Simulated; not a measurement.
Method: DFT PBE, scalar-relativistic, plane waves, PAW. All cells share a 420 eV cutoff and Γ-centred k meshes spaced about 0.3 Å⁻¹ or finer (0.25 for metals, 2π included). No spin polarisation in the final relaxations.

Temperature and zero-point effects are left out. All come from trial cells, and lower structures may exist.

Task: Which of these relaxed structures of ZnNi is the lowest in energy?
A.

```
Zn Ni
1.0
     2.65714    0.00000    0.00000
     0.00000    2.65714    0.00000
     0.00000    0.00000    7.06094
Zn Ni
2 2
Direct
  0.00000 0.50000 0.85066
  0.50000 0.00000 0.14934
  0.00000 0.50000 0.38534
  0.50000 0.00000 0.61466
```

B.

```
Zn Ni
1.0
     0.00000    2.89933    2.89933
     2.89933    0.00000    2.89933
     2.89933    2.89933    0.00000
Zn Ni
2 2
Direct
  0.75000 0.75000 0.75000
  0.50000 0.50000 0.50000
  0.00000 0.00000 0.00000
  0.25000 0.25000 0.25000
```

C.

```
Zn Ni
1.0
     2.71338    0.00000    0.00000
     0.00000    2.71338    0.00000
     0.00000    0.00000    3.27972
Zn Ni
1 1
Direct
  0.50000 0.50000 0.50000
  0.00000 0.00000 0.00000
```

Result: C. It has the CuAu (L1_0) type, space group P4/mmm (No. 123); the next, B, with the NaTl (B32) type, space group Fd-3m (No. 227), lies 120 meV/atom higher. Counting all near atoms (those within 1.25 times the shortest distance at each site; a plus sign parts nearer from farther groups), the lowest has Zn 12, Ni 12 and the next has Zn 8+6, Ni 8+6.

Trial moments died out on the coarse mesh in P4/mmm, Fd-3m and P4/nmm; another magnetic start might hold. Cells relaxed within their symmetry can be saddle points. The part of the Crystallography Open Database at hand lists ZnNi in space groups No. 123, 216, 221, among them P4/mmm; no cell here was matched to those entries. Some structure types and database cells were kept out of the candidates from the start, so a known form may be missing.

Run times: 6 of the runs behind this (PBE cell relaxation; inputs of 2 to 4 atoms) needed 19 s to 1.9 min of wall time each (median 38 s), on one thread of Arm Neoverse V1. Launch command: `dft run input.yaml --threads 1 --pin off --max-ram 2560MiB --backend cpu --events-out ev --progress --plain --runs-dir out`. The hosts were shared, so the times are rough. The program was a development build.
